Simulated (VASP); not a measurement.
# ZnO in VASP: further runs

Runs on ZnO. Level: PBE+D3(BJ). Tasks: single point.

All numbers are computed with VASP 6.6.1; they aren't measurements. Logs are shortened: lines on timing, memory, paths and dates and some standing lists are left out, and cuts for length are marked.

## 1. The cell of the first run

The cell holds a slab with vacuum, 4 atoms: a = 3.271 Å, b = 3.271 Å, c = 17.500 Å, α = 90.00°, β = 90.00°, γ = 120.00°.

The cell was built by a generator and needn't be a form met in nature.

## 2. Single point, PBE+D3(BJ) (upper layer slid by (0/6, 3/6) of the cell)

INCAR reads:

```
ALGO = Normal ; DIPOL = 0.5 0.5 0.367
EDIFF = 1E-6 ; ENCUT = 520
GGA = PE ; IDIPOL = 3
ISIF = 2 ; ISMEAR = 0
IVDW = 12 ; LASPH = T
LCHARG = T ; LDIPOL = T
LELF = T ; LREAL = F
LVACPOTAV = T ; LVHAR = T
LWAVE = F ; NBANDS = 26
NELM = 100 ; PREC = Accurate
SIGMA = 0.05
```

KPOINTS reads:

```
k-points
0
Gamma
  9 9 1
```

POSCAR reads:

```
ZnO
1.0
    3.2707357444      0.0000000000      0.0000000000
   -1.6353678722      2.8325402437      0.0000000000
    0.0000000000      0.0000000000     17.5000000000
Zn O
2 2
Direct
    0.3333333333      0.6666666667      0.2571428571
    0.3333333333      1.1666666667      0.4771428571
    0.6666666667      0.3333333333      0.2571428571
    0.0000000000      1.5000000000      0.4771428571
```

Potentials or basis: VASP PAW PBE potentials, release 64 (Zn, O).

Command:

```sh
> cat potpaw_PBE.64/Zn/POTCAR potpaw_PBE.64/O/POTCAR > POTCAR
> mpirun -np 1 vasp_std > vasp.out
```

OUTCAR:

```text
EDIFF = 1E-6
   ENCUT = 520
   GGA = PE
   ISIF = 2
   ISMEAR = 0
   IVDW = 12
   LASPH = T
   LREAL = F
   NELM = 100
   PREC = Accurate
 IVDW          = 12

 ion  position               nearest neighbor table
   1  0.333  0.667  0.257-   3 1.89   3 1.89   3 1.89
   2  0.333  0.167  0.477-   4 1.89   4 1.89   4 1.89
   3  0.667  0.333  0.257-   1 1.89   1 1.89   1 1.89
   4  0.000  0.500  0.477-   2 1.89   2 1.89   2 1.89

  LATTYP: Found a hexagonal cell.
 ALAT       =     3.2707357444
 C/A-ratio  =     5.3504781088

  Lattice vectors:

 A1 = (   3.2707357444,   0.0000000000,   0.0000000000)
 A2 = (  -1.6353678722,   2.8325402437,   0.0000000000)
 A3 = (   0.0000000000,   0.0000000000,  17.5000000000)

Analysis of symmetry for initial positions (statically):
=====================================================================
 Subroutine PRICEL returns:
 Original cell was already a primitive cell.

 Routine SETGRP: Setting up the symmetry group for a
 hexagonal supercell.

 Subroutine GETGRP returns: Found  4 space group operations
 (whereof  2 operations were pure point group operations)
 out of a pool of 24 trial point group operations.

The static configuration has the point symmetry C_1h.
 The point group associated with its full space group is C_2h.

Analysis of symmetry for dynamics (positions and initial velocities):
=====================================================================
 Subroutine PRICEL returns:
 Original cell was already a primitive cell.

 Routine SETGRP: Setting up the symmetry group for a
 hexagonal supercell.

 Subroutine GETGRP returns: Found  4 space group operations
 (whereof  2 operations were pure point group operations)
 out of a pool of 24 trial point group operations.

The dynamic configuration has the point symmetry C_1h.
 The point group associated with its full space group is C_2h.

 Subroutine INISYM returns: Found  4 space group operations
 (whereof  2 operations are pure point group operations),
 and found     1 'primitive' translations

----------------------------------------------------------------------------------------

                                     Primitive cell

  volume of cell :     162.1286

  direct lattice vectors                    reciprocal lattice vectors
     3.270735744  0.000000000  0.000000000     0.305741606  0.176519999  0.000000000
    -1.635367872  2.832540244  0.000000000     0.000000000  0.353039997  0.000000000
     0.000000000  0.000000000 17.500000000     0.000000000  0.000000000  0.057142857

  length of vectors
     3.270735744  3.270735744 17.500000000     0.353039997  0.353039997  0.057142857

  position of ions in fractional coordinates (direct lattice)
     0.333333333  0.666666667  0.257142857
     0.333333333  0.166666667  0.477142857
     0.666666667  0.333333333  0.257142857
     0.000000000  0.500000000  0.477142857

  ion indices of the primitive-cell ions
   primitive index   ion index
                 1           1
                 2           2
                 3           3
                 4           4

----------------------------------------------------------------------------------------

 KPOINTS: k-points

Automatic generation of k-mesh.
 Grid dimensions read from file:
 generate k-points for:    9    9    1

 Generating k-lattice:

  Cartesian coordinates                     Fractional coordinates (reciprocal lattice)
     0.033971290  0.019613333  0.000000000     0.111111111 -0.000000000  0.000000000
     0.000000000  0.039226666  0.000000000     0.000000000  0.111111111  0.000000000
     0.000000000  0.000000000  0.057142857     0.000000000  0.000000000  1.000000000

  Length of vectors
     0.039226666  0.039226666  0.057142857

  Shift w.r.t. Gamma in fractional coordinates (k-lattice)
     0.000000000  0.000000000  0.000000000

 Subroutine IBZKPT returns following result:
 ===========================================

 Found     25 irreducible k-points:

 Following reciprocal coordinates:
            Coordinates               Weight
  0.000000  0.000000  0.000000      1.000000
  0.111111  0.000000  0.000000      2.000000
  0.000000  0.111111  0.000000      4.000000
  0.222222 -0.000000  0.000000      2.000000
  0.000000  0.222222  0.000000      4.000000
  0.333333 -0.000000  0.000000      2.000000
[... 16 lines left out ...]
 -0.222222 -0.444444  0.000000      4.000000
  0.444444  0.333333  0.000000      4.000000
   k-points           NKPTS =     25   k-points in BZ     NKDIM =     25   number of bands    NBANDS=     26
   number of dos      NEDOS =    301   number of ions     NIONS =      4
   total plane-waves  NPLWV =  80640
   dimension x,y,z NGX =    24 NGY =   24 NGZ =  140
   dimension x,y,z NGXF=    48 NGYF=   48 NGZF=  280
   ions per type =               2   2
   NGX,Y,Z   is equivalent  to a cutoff of  12.20, 12.20, 13.30 a.u.
   NGXF,Y,Z  is equivalent  to a cutoff of  24.40, 24.40, 26.60 a.u.
 SYSTEM =  unknown system
   PREC   = accura    normal or accurate (medium, high low for compatibility)
   ISTART =      0    job   : 0-new  1-cont  2-samecut
   ICHARG =      2    charge: 1-file 2-atom 10-const
   ISPIN  =      1    spin polarized calculation?
   LNONCOLLINEAR =      F non collinear calculations
   LSORBIT =      F    spin-orbit coupling
   LASPH  =      T    aspherical Exc in radial PAW
   ENCUT  =  520.0 eV  38.22 Ry    6.18 a.u.   6.08  6.08 32.54*2*pi/ulx,y,z
   NELM   =    100;   NELMIN=  2; NELMDL= -5     # of ELM steps
   EDIFF  = 0.1E-05   stopping-criterion for ELM
   LREAL  =      F    real-space projection
   EDIFFG = 0.1E-04   stopping-criterion for IOM
   NSW    =      0    number of steps for IOM
   IBRION =     -1    ionic relax: 0-MD 1-quasi-New 2-CG
   NFREE  =      0    steps in history (QN), initial steepest desc. (CG)
   ISIF   =      2    stress and relaxation
   ISYM   =      2    0-nonsym 1-usesym 2-fastsym
   POTIM  = 0.5000    time-step for ionic-motion
   TEBEG  =    0.0;   TEEND  =   0.0 temperature during run
   PSTRESS=    0.0 pullay stress
   NELECT =      36.0000    total number of electrons
   NUPDOWN=      -1.0000    fix difference up-down
   EMIN   =  10.00;   EMAX   =-10.00  energy-range for DOS
   EFERMI =   0.00;   METHOD = LEGACY
   ISMEAR =     0;   SIGMA  =   0.05  broadening in eV -4-tet -1-fermi 0-gaus
   EFERMI_NEDOS =   21; number of points for ismear=-14 and -15
   IALGO  =     38    algorithm
   IMIX   =      4    mixing-type and parameters
     AMIX     =   0.40;   BMIX     =  1.00
     AMIX_MAG =   1.60;   BMIX_MAG =  1.00
  volume/ion in A,a.u.               =      40.53       273.52
  Fermi-wavevector in a.u.,A,eV,Ry     =   0.991340  1.873360 13.371183  0.982754
  Thomas-Fermi vector in A             =   2.123074
   LORBIT       =      0    0 simple, 1 ext, 2 COOP (PROOUT), +10 PAW based schemes
   GGA     = PE    functional components
   LHFCALC =     F    Hartree Fock is set to
   AEXX    =    0.0000 exact exchange contribution
   IVDW    =    12    specifies the selected vdW correction
   LEPSILON=     F    determine dielectric tensor
   LRPA    =     F    only Hartree local field effects (RPA)
 non-spin polarized calculation
 Gauss-broadening in eV      SIGMA  =   0.05
  energy-cutoff  :      520.00
  volume of cell :      162.13
 maximum number of plane-waves:      4398
   NGX = 13   NGY = 13   NGZ = 65

 dipolmoment           0.000000      0.000000      0.000009 electrons x Angstroem

 number of electron      36.0000041 magnetization

 dipolmoment           0.000000      0.000000     -0.000007 electrons x Angstroem

 Free energy of the ion-electron system (eV)
  ---------------------------------------------------
  ext. energy  EPLUGINS =         0.00000000
  ---------------------------------------------------
  free energy    TOTEN  =       -16.97088148 eV

  energy without entropy =      -16.97088148  energy(sigma->0) =      -16.97088148

 E-fermi :  -3.0323     XC(G=0):  -4.1691

 val. band max:       -3.3142460427   @ k =   0.0000   0.0000   0.0000
 cond. band min:      -2.0112755728   @ k =   0.0000   0.0000   0.0000
 fundamental gap:      1.3029704699
 Fermi energy:        -3.0322773283

 k-point     1 :       0.0000    0.0000    0.0000
  band No.  band energies     occupation
      1     -20.8720      2.00000
      2     -20.8492      2.00000
      3      -9.4963      2.00000
      4      -9.4952      2.00000
      5      -9.4941      2.00000
      6      -9.4929      2.00000
[... 18 lines left out ...]
     25       4.1034      0.00000
     26       6.9560      0.00000

 k-point     2 :       0.1111    0.0000    0.0000
  band No.  band energies     occupation
      1     -20.8159      2.00000
      2     -20.7943      2.00000
      3      -9.5196      2.00000
      4      -9.5191      2.00000
      5      -9.4127      2.00000
      6      -9.4093      2.00000
[... 18 lines left out ...]
     25       4.2547      0.00000
     26       7.0290      0.00000

 k-point     3 :       0.0000    0.1111    0.0000
  band No.  band energies     occupation
      1     -20.8159      2.00000
      2     -20.7943      2.00000
      3      -9.5216      2.00000
      4      -9.5171      2.00000
      5      -9.4110      2.00000
      6      -9.4110      2.00000
[... 18 lines left out ...]
     25       4.2526      0.00000
     26       7.0173      0.00000

 k-point     4 :       0.2222   -0.0000    0.0000
  band No.  band energies     occupation
      1     -20.6711      2.00000
      2     -20.6529      2.00000
      3      -9.5422      2.00000
      4      -9.5397      2.00000
      5      -9.1796      2.00000
      6      -9.1760      2.00000
[... 18 lines left out ...]
     25       4.8672      0.00000
     26       7.0636      0.00000
[... 496 lines left out ...]
      1     -20.3403      2.00000
      2     -20.3314      2.00000
      3      -9.1619      2.00000
      4      -9.1600      2.00000
      5      -8.6097      2.00000
      6      -8.5700      2.00000
[... 18 lines left out ...]
     25       5.9697      0.00000
     26       6.6263      0.00000

 k-point    23 :      -0.2222   -0.4444    0.0000
  band No.  band energies     occupation
      1     -20.3415      2.00000
      2     -20.3302      2.00000
      3      -9.1642      2.00000
      4      -9.1572      2.00000
      5      -8.6057      2.00000
      6      -8.5775      2.00000
[... 18 lines left out ...]
     25       6.2896      0.00000
     26       6.5644      0.00000

 k-point    24 :       0.4444    0.3333    0.0000
  band No.  band energies     occupation
      1     -20.3411      2.00000
      2     -20.3306      2.00000
      3      -9.1631      2.00000
      4      -9.1589      2.00000
      5      -8.6060      2.00000
      6      -8.5760      2.00000
[... 18 lines left out ...]
     25       6.1776      0.00000
     26       6.4888      0.00000

 [... further k-points ...]

------------------------ aborting loop because EDIFF is reached ----------------------------------------

 Edisp (eV)   -0.44164

 E8    (eV) :    -0.1719

  FORCE on cell =-STRESS in cart. coord.  units (eV):
  Direction    XX          YY          ZZ          XY          YZ          ZX
  --------------------------------------------------------------------------------------
  -------------------------------------------------------------------------------------
  Total       0.45676     0.47181    -0.42574    -0.01303     0.05928     0.10267
  in kB       4.51380     4.66246    -4.20725    -0.12875     0.58578     1.01461
  external pressure =        1.66 kB  Pullay stress =        0.00 kB

 VOLUME and BASIS-vectors are now :
 -----------------------------------------------------------------------------
  energy-cutoff  :      520.00
  volume of cell :      162.13
      direct lattice vectors                 reciprocal lattice vectors
     3.270735744  0.000000000  0.000000000     0.305741606  0.176519999  0.000000000
    -1.635367872  2.832540244  0.000000000     0.000000000  0.353039997  0.000000000
     0.000000000  0.000000000 17.500000000     0.000000000  0.000000000  0.057142857

 POSITION                                       TOTAL-FORCE (eV/Angst)
 -----------------------------------------------------------------------------------
     -0.00000      1.88836      4.50000        -0.006043     -0.003489      0.091953
      0.81768      0.47209      8.35000         0.006043      0.003489     -0.091953
      1.63537      0.94418      4.50000        -0.020645     -0.011920      0.004678
     -0.81768      1.41627      8.35000         0.020645      0.011920     -0.004678
 -----------------------------------------------------------------------------------
    total drift:                               -0.000000      0.000000     -0.000580

  FREE ENERGIE OF THE ION-ELECTRON SYSTEM (eV)
  ---------------------------------------------------
  free  energy   TOTEN  =       -17.4125261977 eV

  energy  without entropy=      -17.4125261977  energy(sigma->0) =      -17.41252620

 vacuum level on the upper side and lower side of the slab         1.854         1.854
```

It took 99 s on 1 thread of Intel Xeon Platinum 8488C (Sapphire Rapids), shared host; peak memory 0.32 GiB.

What came out:

| Quantity | Value |
| --- | --- |
| Free energy | -17.4125 eV |
| Largest force | 0.092 eV/Å |
| Band gap on the k mesh | 1.30 eV, direct |
| Dispersion energy per atom | -0.110 eV |
| Ionisation potential of the upper face | 5.17 eV |

Forces on the atoms (eV/Å):
```
Zn  -0.006 -0.003  0.092
Zn   0.006  0.003 -0.092
O   -0.021 -0.012  0.005
O    0.021  0.012 -0.005
```

## 3. Single point, PBE+D3(BJ) (upper layer slid by (1/6, 2/6) of the cell)

INCAR reads:

```
SYSTEM = ZnO
ALGO = Normal ; DIPOL = 0.5 0.5 0.367
EDIFF = 1E-6 ; ENCUT = 520
GGA = PE ; IDIPOL = 3
ISIF = 2 ; ISMEAR = 0
IVDW = 12 ; LASPH = .TRUE.
LCHARG = .FALSE. ; LDIPOL = .TRUE.
LREAL = .FALSE. ; LWAVE = .FALSE.
NBANDS = 26 ; NELM = 100
PREC = Accurate ; SIGMA = 0.05
```

KPOINTS reads:

```
k-points
0
G
  9 9 1
  0 0 0
```

POSCAR reads:

```
ZnO
1.0
    3.2707357444      0.0000000000      0.0000000000
   -1.6353678722      2.8325402437      0.0000000000
    0.0000000000      0.0000000000     17.5000000000
Zn O
2 2
Direct
    0.3333333333      0.6666666667      0.2571428571
    0.5000000000      1.0000000000      0.4771428571
    0.6666666667      0.3333333333      0.2571428571
    0.1666666667      1.3333333333      0.4771428571
```

Potentials or basis: VASP PAW PBE potentials, release 64 (Zn, O).

Command:

```sh
> cat potpaw_PBE.64/Zn/POTCAR potpaw_PBE.64/O/POTCAR > POTCAR
> mpirun -np 1 vasp_std > vasp.out
```

Wall time 1.7 min (1 thread of Intel Xeon Platinum 8488C (Sapphire Rapids), shared host); peak memory 0.32 GiB.

Results (log left out):

| Quantity | Value |
| --- | --- |
| Free energy | -17.4148 eV |
| Largest force | 0.095 eV/Å |
| Band gap on the k mesh | 1.30 eV, direct |
| Dispersion energy per atom | -0.110 eV |

Forces on the atoms (eV/Å):
```
Zn   0.000 -0.015  0.094
Zn   0.000  0.015 -0.094
O    0.000 -0.010  0.010
O    0.000  0.010 -0.010
```

Levels at points of the mesh, in eV from the valence-band top:
```
           k point  band 16  band 17  band 18  band 19  band 20  band 21
(0.00, 0.00, 0.00)    -0.01     0.00     0.00     1.30     2.22     4.51
```
